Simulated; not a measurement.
# Hf/AlN/Hf: conductance against the thickness of the layer, part 4 of 6

Aim: the conductance of Hf/AlN/Hf junctions as the barrier thickens. Both electrodes are Hf hcp(0001); the barrier is AlN zinc blende(111) (whole bilayers). In the first transport cell, after relaxation, the nearest pair of electrode and barrier is Hf–N at 2.10 Å, along the normal, at the lower face and Hf–Al at 3.26 Å, at a slant, at the upper one. All share a net of side 3.156 Å, which strains the lower electrode by -1.4 % and the barrier by +1.4 %, against typed lattice constants near PBE's. The first steps treat the bulk electrodes alone.

PBE DFT, plane waves, PAW files (the session's first sound run).

So far, transmission at the Fermi level (a spin, zone mean): step 4 (transmission over a wide range of energy) 7.5e-4. Also channels of the lower lead: step 4 0.542.

## 5. Conductance, atomic planes in the barrier 4, gap between the electrodes 8 Å

Level of this step: PBE DFT, plane waves, PAW files; ballistic transmission by layer matching between semi-infinite leads.

System of this step: Hf/AlN/Hf. The cell holds 26 atoms: 22 Hf, 2 N and 2 Al. Its edges and angles: a = 3.156 Å, b = 3.156 Å, c = 73.302 Å, α = 90.0°, β = 90.0°, γ = 120.0°. Regions: left electrode, 11 atoms (11 Hf); barrier, 4 atoms (2 N and 2 Al); right electrode, 11 atoms (11 Hf). Vacuum lies along c.

The conductance needs T(E) within ten thermal energies of the Fermi level, on steps under 1.5 kT, and a finer mesh (30×30), since the current can rest on few wavevectors.

input.yaml

```yaml
crystal:
  lattice:
    - [3.156, 0.0, 0.0]
    - [-1.578, 2.7331761743, 0.0]
    - [0.0, 0.0, 73.3019367708]
  atoms:
    - { symbol: Hf, position: [0.33333333, 0.66666667, 0.0954954304] }
    - { symbol: Hf, position: [0.0, 0.0, 0.1304732528] }
    - { symbol: Hf, position: [0.33333333, 0.66666667, 0.1654510753] }
    - { symbol: Hf, position: [0.0, 0.0, 0.2004288978] }
    - { symbol: Hf, position: [0.33333333, 0.66666667, 0.2354067202] }
    - { symbol: Hf, position: [0.0, 0.0, 0.2703845427] }
    - { symbol: Hf, position: [0.33333333, 0.66666667, 0.3053623652] }
    - { symbol: Hf, position: [0.0, 0.0, 0.3403401876] }
    - { symbol: Hf, position: [0.33333333, 0.66666667, 0.3753180101] }
    - { symbol: Hf, position: [0.0, 0.0, 0.4102958325] }
    - { symbol: Hf, position: [0.33333333, 0.66666667, 0.4470253068] }
    - { symbol: "N", position: [0.33333333, 0.66666667, 0.4756284723] }
    - { symbol: Al, position: [0.66666667, 0.33333333, 0.4838955605] }
    - { symbol: "N", position: [0.66666667, 0.33333333, 0.5098176461] }
    - { symbol: Al, position: [0.0, 0.0, 0.5191841417] }
    - { symbol: Hf, position: [0.33333333, 0.66666667, 0.5561142923] }
    - { symbol: Hf, position: [0.0, 0.0, 0.5897041675] }
    - { symbol: Hf, position: [0.33333333, 0.66666667, 0.6246819899] }
    - { symbol: Hf, position: [0.0, 0.0, 0.6596598124] }
    - { symbol: Hf, position: [0.33333333, 0.66666667, 0.6946376348] }
    - { symbol: Hf, position: [0.0, 0.0, 0.7296154573] }
    - { symbol: Hf, position: [0.33333333, 0.66666667, 0.7645932798] }
    - { symbol: Hf, position: [0.0, 0.0, 0.7995711022] }
    - { symbol: Hf, position: [0.33333333, 0.66666667, 0.8345489247] }
    - { symbol: Hf, position: [0.0, 0.0, 0.8695267472] }
    - { symbol: Hf, position: [0.33333333, 0.66666667, 0.9045045696] }
kpoints:
  mp_grid: { grid: [12, 12, 1] }
scf:
  occupations: { method: fermi_dirac, width: 0.1 }
  max_iter: 150
hamiltonian:
  xc: pbe
output:
  transmission:
    kmesh: [30, 30]
    e_range: [-0.26, 0.27]
    de: 0.0375
    leads: [[4, 6], [20, 22]]
```

Run with:

```console
> dft run input.yaml --threads 4 --pin off --max-ram 12288MiB --backend cpu --events-out ev --progress --plain --runs-dir out
```

Numbers of over 12 decimals in the logs are rounded to 6 here.

The program printed:

```text
[...]
Crystal: 26 atoms, lattice volume = 632.295 Å³
Basis set: ecut = 420 eV, 12221 PW (Γ)
Bands: 353, of which v1, the nominal top of the filled ones, is band 294 counted from 1 (293 counted from 0)
Symmetry: 6 space group operations
[...]
k-points: 19 of 144 (time reversal used)
[...]
SCF iter   1: F=—  HF=-347716.782002 eV  |F-HF|=—  |Δ(HF+E_count)|=         —  Δρ=1.62e-2  dr2=7.70e2  ethr=1.77e-3  ⟨swp⟩=5.5  Hψ=22117  notcnv=0  defer=197
[...]
SCF iter  10: F=-347715.422275 eV  HF=-347715.422275 eV  |F-HF|=3.91e-8  |Δ(HF+E_count)|=   6.69e-8  Δρ=1.99e-6  dr2=7.47e-8  ethr=1.70e-11  ⟨swp⟩=2.3  Hψ=21075  notcnv=0
SCF 1 converged in 10 iterations: F = -347715.422275 eV  dr2 = 7.47e-8
[...]
transmission: 491 of 4823 steps passed
transmission: 968 of 4823 steps passed
[...]
transmission: 4823 of 4823 steps passed
SCF converged after 10 iterations
Free energy (F): -347715.422275 eV
[...]
Internal energy: -347714.672938 eV  (E = F + TS)
E sigma→0 (E₀):  -347715.047607 eV
Entropy (-TS):   -0.749337 eV (-28.821 meV/atom)
Fermi energy:    15.430698 eV
[...]
--- Band table (eV; the first three rows and the last of 19) ---
  k-point 0: bands = [... 290 lower, 16.3421, 16.4514, 16.5410, 16.5410, 16.5459, 16.5459, 16.5507, 16.5507, ... 55 higher]
  k-point 1: bands = [... 290 lower, 16.1411, 16.1493, 16.1683, 16.1694, 16.2334, 16.3139, 16.3297, 16.3428, ... 55 higher]
  k-point 2: bands = [... 290 lower, 15.5692, 15.6823, 15.6981, 15.7560, 15.7799, 15.8122, 15.9662, 15.9707, ... 55 higher]
  k-point 18: bands = [... 290 lower, 14.4423, 14.5028, 15.0453, 15.2840, 15.2990, 15.3159, 15.3216, 15.3254, ... 55 higher]
--- Transmission ---
  basis      : 73 plane waves across, 53 finite elements along
  points     : 91, standing for a mesh of 30 x 30
  filling    : by the input's occupations and mesh, since the crystals that have channels conduct as metals do. If one of these is a semiconductor, that mesh has misplaced its level
[...]
filled         : 25.2 meV under the level at which it is neutral
    channels       : 6.466667e-1 a spin
    conductance    : 5.8272e14 S/m² at 300 K; may be off by some 0.1 % by where its bands' edges are placed, 7.0 % from the k-mesh, 2.0 % from the distance to neutral
    slowest decay  : 0.0171 /Å at (0.3333, 0.1667)
[...]
filled         : 28.1 meV under the level at which it is neutral
    channels       : 6.466667e-1 a spin
[...]
slowest decay  : 0.0210 /Å at (0.3333, 0.1667)
  junction   : crystal 0 to crystal 1, 19.24 to 50.33 Å
    transmission   : 8.810959e-3 a spin
    conductance    : 8.1064e12 S/m² at 300 K (8.1483e12 on every other point, 7.9773e12 on every other energy)
    error estimate : 1.6 % from the energy spacing and 12.8 % from band edges of the leads and from resonances (wavevectors taken as independent; lower de), 16.3 % from the k-mesh, 72.3 % from the steps of its leads' Hamiltonians or their offsets (lay more layers), 2.8 % from the distance to neutral
    resistance     : 1.2165e-1 Ω µm² beyond half of each lead's own
```

Run time: 8 min. Hardware: 4 threads of Arm Neoverse V1, shared host; peak memory 5.7 GiB.

This step gave:

- free energy: -347715.4223 eV
- Fermi energy: 15.43 eV
- transmission at the Fermi level (a spin, zone mean): 0.008811
- channels of the lower lead: 0.6467
- channels of the upper lead: 0.6467
- ballistic conductance of the lower lead: 5.83e14 S/m²
- potential step in the upper lead: 28.7 meV
- ballistic conductance of the upper lead: 5.82e14 S/m²
- junction conductance: 8.11e12 S/m²
- error estimates by source, in the log's order: 1.6, 12.8, 16.3, 72.3, 2.8 %
- resistance-area product beyond the leads: 0.1216 Ω um²

One spin. Table of transmission, zone mean by energy, zero at the Fermi level:

```
energy (eV)  transmission, zone mean
     -0.260                   0.0143
     -0.223                   0.0165
     -0.185                   0.0132
     -0.147                   0.0121
     -0.110                   0.0101
     -0.072                  0.00962
     -0.035                  0.00849
      0.003                  0.00881
      0.040                  0.00894
      0.077                  0.00979
      0.115                   0.0124
      0.152                   0.0148
      0.190                   0.0142
      0.228                   0.0159
      0.265                   0.0213
```

One spin. Open channels, zone mean against energy, zero at the Fermi level:

```
energy (eV)  lower lead  upper lead
     -0.260       0.553       0.553
     -0.223       0.513       0.527
     -0.185       0.573       0.547
     -0.147       0.618       0.618
     -0.110       0.613       0.653
     -0.072       0.653       0.653
     -0.035        0.62        0.62
      0.003       0.647       0.647
      0.040        0.66       0.659
      0.077       0.687       0.687
      0.115       0.753       0.753
      0.152       0.827       0.827
      0.190        0.88        0.88
      0.228        1.01        1.01
      0.265        1.09        1.09
```

Transmission over k1 and k2. At 0.0025 eV from the Fermi level.

Ten even steps from '_' (0.0000) to '@' (0.0747), each cell a mean:
```
______________**__**____________________====--..--====..____
________________________________________==========++====::__
________________________________________======++@@%%++====--
__________________________________________----==%%--@@++--==
--++______________________________________**--..==####++--..
==--______________________________________....==--========--
..++________________....____..________________++..::========
__________________..______..________________________........
__________________..____==------____..______________________
__________________..__..--......::::__..____________________
________________________==::____..::--______________________
____________________..____--::......--____..________________
__________________________....--::--==____..________________
__________________________..__..__::______..________________
__========..__::________________________....______________::
----========--**__________________________________________==
==..--++++**--..--**______________________________________**
..----++@@**##==----________________________________________
__======##**@@++====--______________________________________
____--====++++++======______________________________________
______::====--::--====____________________==__==____________
________....::--==--..____________________==--++::__________
```
Columns: k1 (b1) from -0.5 to 0.467; rows upwards: k2 (b2) from -0.5 to 0.467.

G = 8.1e12 S/m² (1/G = 0.123 Ω µm²). The largest error estimate is 72 %, from the leads' potential steps. In the worse lead the potential repeats within 83 meV, which the program flags as too much for a lead, so G carries that doubt. By hand, Landauer's formula with T at one energy: G = (e²/h) ΣT / A = 3.874e-5 S × 0.0176 / 8.626 Å² = 7.9e12 S/m², with T summed over both spins. The printed value averages T over the Fermi window and is 1.0 times this.

## 6. Conductance on a fine mesh, 28 atoms

System of this step: Hf/AlN/Hf. The cell holds 28 atoms: 22 Hf, 3 N and 3 Al. Cell: a = 3.156 Å, b = 3.156 Å, c = 75.837 Å, α = 90.0°, β = 90.0°, γ = 120.0°. Regions: left electrode, 11 atoms (11 Hf); barrier, 6 atoms (3 N and 3 Al); right electrode, 11 atoms (11 Hf). Vacuum lies along c.

Barrier layers are added or taken out in the middle, and the relaxed faces stay.

input.yaml

```yaml
crystal:
  lattice:
    - [3.156, 0.0, 0.0]
    - [-1.578, 2.7331761743, 0.0]
    - [0.0, 0.0, 75.8372588327]
  atoms:
    - { symbol: Hf, position: [0.33333333, 0.66666667, 0.0923029143] }
    - { symbol: Hf, position: [0.0, 0.0, 0.1261113901] }
    - { symbol: Hf, position: [0.33333333, 0.66666667, 0.1599198659] }
    - { symbol: Hf, position: [0.0, 0.0, 0.1937283417] }
    - { symbol: Hf, position: [0.33333333, 0.66666667, 0.2275368175] }
    - { symbol: Hf, position: [0.0, 0.0, 0.2613452933] }
    - { symbol: Hf, position: [0.33333333, 0.66666667, 0.2951537691] }
    - { symbol: Hf, position: [0.0, 0.0, 0.3289622449] }
    - { symbol: Hf, position: [0.33333333, 0.66666667, 0.3627707207] }
    - { symbol: Hf, position: [0.0, 0.0, 0.3965791965] }
    - { symbol: Hf, position: [0.33333333, 0.66666667, 0.4320807645] }
    - { symbol: "N", position: [0.33333333, 0.66666667, 0.459727695] }
    - { symbol: Al, position: [0.66666667, 0.33333333, 0.4677184055] }
    - { symbol: "N", position: [0.66666667, 0.33333333, 0.4927738876] }
    - { symbol: Al, position: [0.0, 0.0, 0.5011471637] }
    - { symbol: "N", position: [0.0, 0.0, 0.5262049755] }
    - { symbol: Al, position: [0.33333333, 0.66666667, 0.5352583389] }
    - { symbol: Hf, position: [0.66666667, 0.33333333, 0.5709538744] }
    - { symbol: Hf, position: [0.33333333, 0.66666667, 0.6034208035] }
    - { symbol: Hf, position: [0.66666667, 0.33333333, 0.6372292793] }
    - { symbol: Hf, position: [0.33333333, 0.66666667, 0.6710377551] }
    - { symbol: Hf, position: [0.66666667, 0.33333333, 0.7048462309] }
    - { symbol: Hf, position: [0.33333333, 0.66666667, 0.7386547067] }
    - { symbol: Hf, position: [0.66666667, 0.33333333, 0.7724631825] }
    - { symbol: Hf, position: [0.33333333, 0.66666667, 0.8062716583] }
    - { symbol: Hf, position: [0.66666667, 0.33333333, 0.8400801341] }
    - { symbol: Hf, position: [0.33333333, 0.66666667, 0.8738886099] }
    - { symbol: Hf, position: [0.66666667, 0.33333333, 0.9076970857] }
kpoints:
  mp_grid: { grid: [12, 12, 1] }
scf:
  occupations: { method: fermi_dirac, width: 0.1 }
  max_iter: 150
hamiltonian:
  xc: pbe
output:
  transmission:
    kmesh: [30, 30]
    e_range: [-0.26, 0.27]
    de: 0.0375
    leads: [[4, 6], [22, 24]]
```

The program printed:

```text
[...]
Crystal: 28 atoms, lattice volume = 654.165 Å³
Basis set: ecut = 420 eV, 12625 PW (Γ)
Bands: 358, of which v1, the nominal top of the filled ones, is band 298 counted from 1 (297 counted from 0)
Symmetry: 6 space group operations
[...]
k-points: 19 of 144 (time reversal used)
[...]
SCF iter   1: F=—  HF=-348640.938279 eV  |F-HF|=—  |Δ(HF+E_count)|=         —  Δρ=1.57e-2  dr2=8.06e2  ethr=1.77e-3  ⟨swp⟩=5.9  Hψ=22880  notcnv=0  defer=201
[...]
SCF iter  11: F=-348639.606207 eV  HF=-348639.606207 eV  |F-HF|=4.66e-9  |Δ(HF+E_count)|=   1.99e-8  Δρ=1.03e-6  dr2=1.70e-8  ethr=1.68e-11  ⟨swp⟩=13.6  Hψ=24496  notcnv=0
SCF 1 converged in 11 iterations: F = -348639.606207 eV  dr2 = 1.70e-8
[...]
transmission: 518 of 5096 steps passed
transmission: 1022 of 5096 steps passed
[...]
transmission: 5096 of 5096 steps passed
SCF converged after 11 iterations
Free energy (F): -348639.606207 eV
[...]
Internal energy: -348638.858335 eV  (E = F + TS)
E sigma→0 (E₀):  -348639.232271 eV
Entropy (-TS):   -0.747873 eV (-26.710 meV/atom)
Fermi energy:    15.202280 eV
[...]
--- Band table (eV; the first three rows and the last of 19) ---
  k-point 0: bands = [... 294 lower, 16.1145, 16.2227, 16.3128, 16.3128, 16.3174, 16.3174, 16.3225, 16.3225, ... 56 higher]
  k-point 1: bands = [... 294 lower, 15.9128, 15.9207, 15.9400, 15.9410, 16.0063, 16.0862, 16.1010, 16.1142, ... 56 higher]
  k-point 2: bands = [... 294 lower, 15.3412, 15.4556, 15.4693, 15.5261, 15.5526, 15.5815, 15.7385, 15.7412, ... 56 higher]
  k-point 18: bands = [... 294 lower, 14.2139, 14.3103, 14.8177, 15.0547, 15.0707, 15.0875, 15.0933, 15.0961, ... 56 higher]
--- Transmission ---
  basis      : 73 plane waves across, 56 finite elements along
  points     : 91, standing for a mesh of 30 x 30
[...]
filled         : 25.3 meV under the level at which it is neutral
    channels       : 6.466667e-1 a spin
[...]
slowest decay  : 0.0171 /Å at (0.3333, 0.1667)
[...]
filled         : 28.2 meV under the level at which it is neutral
    channels       : 6.466667e-1 a spin
[...]
slowest decay  : 0.0210 /Å at (0.3333, 0.1667)
  junction   : crystal 0 to crystal 1, 19.24 to 52.87 Å
    transmission   : 1.001746e-3 a spin
[...]
resistance     : 1.0790e0 Ω µm² beyond half of each lead's own
```

Run time: 9.3 min. Hardware: 4 threads; peak memory 5.9 GiB.

This step gave:

| Property | Result |
| --- | --- |
| free energy | -348639.6062 eV |
| Fermi energy | 15.20 eV |
| transmission at the Fermi level (a spin, zone mean) | 0.001002 |
| potential step in the upper lead | 29.2 meV |
| junction conductance | 9.25e11 S/m² |
| error estimates by source, in the log's order | 1.1, 12.4, 14.3, 60.5, 1.3 % |
| resistance-area product beyond the leads | 1.079 Ω um² |

One spin. The transmission, zone mean by energy, zero at the Fermi level:

```
energy (eV)  transmission, zone mean
     -0.260                  0.00210
     -0.223                  0.00185
     -0.185                  0.00152
     -0.147                  0.00137
     -0.110                  0.00116
     -0.072                  0.00112
     -0.035                   1.0e-3
      0.003                  0.00100
      0.040                  0.00102
      0.077                  0.00107
      0.115                  0.00124
      0.152                  0.00152
      0.190                  0.00176
      0.228                  0.00224
      0.265                  0.00306
```

One spin. The open channels, zone mean by energy, zero at the Fermi level:

(Unchanged from step 5.)

Transmission over k1 and k2. At 0.0025 eV from the Fermi level.

Values in units of 1e-3, 12 rows by 16 columns, each cell a mean:
```
0.0 0.0 0.0 0.6 1.1 0.7 0.0 0.0 0.0 0.0 1.5 4.2 3.9 3.9 3.2 0.4
0.0 0.0 0.0 0.0 0.0 0.0 0.0 0.0 0.0 0.0 0.9 3.8 2.9 2.9 3.2 3.8
1.8 0.1 0.0 0.0 0.0 0.0 0.0 0.0 0.0 0.0 0.0 2.1 3.4 3.5 3.1 4.2
1.6 0.1 0.0 0.0 0.1 0.7 0.6 0.6 0.5 0.0 0.0 0.0 1.6 2.4 4.3 4.3
0.0 0.0 0.0 0.0 0.2 0.7 2.6 3.6 2.6 0.9 0.2 0.0 0.0 0.0 0.0 0.0
0.0 0.0 0.0 0.0 0.2 0.7 3.9 2.7 2.5 3.7 0.9 0.2 0.0 0.0 0.0 0.0
0.0 0.0 0.0 0.0 0.0 0.4 0.7 3.6 3.4 4.9 1.5 0.7 0.0 0.0 0.0 0.0
0.9 1.8 1.2 0.0 0.0 0.0 0.2 0.6 1.6 1.9 0.5 0.7 0.0 0.0 0.0 0.0
2.7 4.0 3.5 3.4 1.3 0.4 0.0 0.0 0.3 0.5 0.5 0.2 0.0 0.0 0.0 1.8
2.4 3.7 3.1 3.5 3.5 1.2 0.0 0.0 0.0 0.0 0.0 0.0 0.0 0.0 0.0 0.6
0.9 3.6 3.2 3.5 3.3 3.9 0.0 0.0 0.0 0.0 0.0 0.0 0.0 0.0 0.0 0.0
0.0 0.3 2.4 3.0 3.0 2.6 0.0 0.0 0.0 0.0 0.0 1.7 1.7 0.3 0.0 0.0
```
Columns: k1 (b1) from -0.5 to 0.467; rows upwards: k2 (b2) from -0.5 to 0.467.

G = 9.3e11 S/m² (1/G = 1.08 Ω µm²), 0.11 times the step before of this kind. The largest error estimate is 60 %, from the leads' potential steps. In the worse lead the potential repeats within 83 meV, which the program flags as too much for a lead, so G carries that doubt.

## 7. Conductance on a fine mesh, atomic planes in the barrier 8, gap between the electrodes 13.07 Å

System of this step: Hf/AlN/Hf. The cell holds 30 atoms: 22 Hf, 4 N and 4 Al. Its edges and angles: a = 3.156 Å, b = 3.156 Å, c = 78.373 Å, α = 90.0°, β = 90.0°, γ = 120.0°. Regions: left electrode, 11 atoms (11 Hf); barrier, 8 atoms (4 N and 4 Al); right electrode, 11 atoms (11 Hf). Vacuum lies along c.

Barrier layers are added or taken out in the middle, and the relaxed faces stay.

input.yaml

```yaml
crystal:
  lattice:
    - [3.156, 0.0, 0.0]
    - [-1.578, 2.7331761743, 0.0]
    - [0.0, 0.0, 78.3725808947]
  atoms:
    - { symbol: Hf, position: [0.33333333, 0.66666667, 0.0893169514] }
    - { symbol: Hf, position: [0.0, 0.0, 0.1220317364] }
    - { symbol: Hf, position: [0.33333333, 0.66666667, 0.1547465213] }
    - { symbol: Hf, position: [0.0, 0.0, 0.1874613063] }
    - { symbol: Hf, position: [0.33333333, 0.66666667, 0.2201760912] }
    - { symbol: Hf, position: [0.0, 0.0, 0.2528908762] }
    - { symbol: Hf, position: [0.33333333, 0.66666667, 0.2856056612] }
    - { symbol: Hf, position: [0.0, 0.0, 0.3183204461] }
    - { symbol: Hf, position: [0.33333333, 0.66666667, 0.3510352311] }
    - { symbol: Hf, position: [0.0, 0.0, 0.383750016] }
    - { symbol: Hf, position: [0.33333333, 0.66666667, 0.4181031222] }
    - { symbol: "N", position: [0.33333333, 0.66666667, 0.4448556855] }
    - { symbol: Al, position: [0.66666667, 0.33333333, 0.4525878997] }
    - { symbol: "N", position: [0.66666667, 0.33333333, 0.4768328468] }
    - { symbol: Al, position: [0.0, 0.0, 0.4849352507] }
    - { symbol: "N", position: [0.0, 0.0, 0.5091824522] }
    - { symbol: Al, position: [0.33333333, 0.66666667, 0.517284856] }
    - { symbol: "N", position: [0.33333333, 0.66666667, 0.5415320575] }
    - { symbol: Al, position: [0.66666667, 0.33333333, 0.5502925483] }
    - { symbol: Hf, position: [0.0, 0.0, 0.5848333472] }
    - { symbol: Hf, position: [0.66666667, 0.33333333, 0.616249984] }
    - { symbol: Hf, position: [0.0, 0.0, 0.6489647689] }
    - { symbol: Hf, position: [0.66666667, 0.33333333, 0.6816795539] }
    - { symbol: Hf, position: [0.0, 0.0, 0.7143943388] }
    - { symbol: Hf, position: [0.66666667, 0.33333333, 0.7471091238] }
    - { symbol: Hf, position: [0.0, 0.0, 0.7798239088] }
    - { symbol: Hf, position: [0.66666667, 0.33333333, 0.8125386937] }
    - { symbol: Hf, position: [0.0, 0.0, 0.8452534787] }
    - { symbol: Hf, position: [0.66666667, 0.33333333, 0.8779682636] }
    - { symbol: Hf, position: [0.0, 0.0, 0.9106830486] }
kpoints:
  mp_grid: { grid: [12, 12, 1] }
scf:
  occupations: { method: fermi_dirac, width: 0.1 }
  max_iter: 150
hamiltonian:
  xc: pbe
output:
  transmission:
    kmesh: [30, 30]
    e_range: [-0.26, 0.27]
    de: 0.0375
    leads: [[4, 6], [24, 26]]
```

The program printed:

```text
[...]
Crystal: 30 atoms, lattice volume = 676.034 Å³
Basis set: ecut = 420 eV, 13065 PW (Γ)
Bands: 363, of which v1, the nominal top of the filled ones, is band 302 counted from 1 (301 counted from 0)
Symmetry: 6 space group operations
[...]
k-points: 19 of 144 (time reversal used)
[...]
channels       : 6.466667e-1 a spin
[...]
slowest decay  : 0.0171 /Å at (0.3333, 0.1667)
[...]
filled         : 28.2 meV under the level at which it is neutral
    channels       : 6.466667e-1 a spin
[...]
slowest decay  : 0.0211 /Å at (0.3333, 0.1667)
  junction   : crystal 0 to crystal 1, 19.24 to 55.40 Å
    transmission   : 1.544144e-4 a spin
[...]
resistance     : 6.7360e0 Ω µm² beyond half of each lead's own
[key lines of the parts left out:]
SCF converged after 11 iterations
Free energy (F): -349563.802248 eV
Fermi energy:    14.988781 eV
```

Run time: 9.8 min. Hardware: 4 threads; peak memory 6.2 GiB.

G = 1.5e11 S/m² (1/G = 6.74 Ω µm²), 0.16 times the step before of this kind. Apart from band edges and resonances, the largest error estimate is 67 %, from the leads' potential steps. For edges and narrow resonances that could lie between the energies solved the program puts 310 %, while dropping every other energy moves G by 0.5 %. In the worse lead the potential repeats within 83 meV, which the program flags as too much for a lead, so G carries that doubt.

[end of part 4 of 6]

[Logs are printed without paths, hosts, clocks, repeated set-up lines and the standing remarks that a program may print on its own settings, such as how far it seeks lower states.]

[Hosts, paths, dates, database ids (printed as entryN), source tags and the programs' standing remarks are cut or masked in the printed files.]
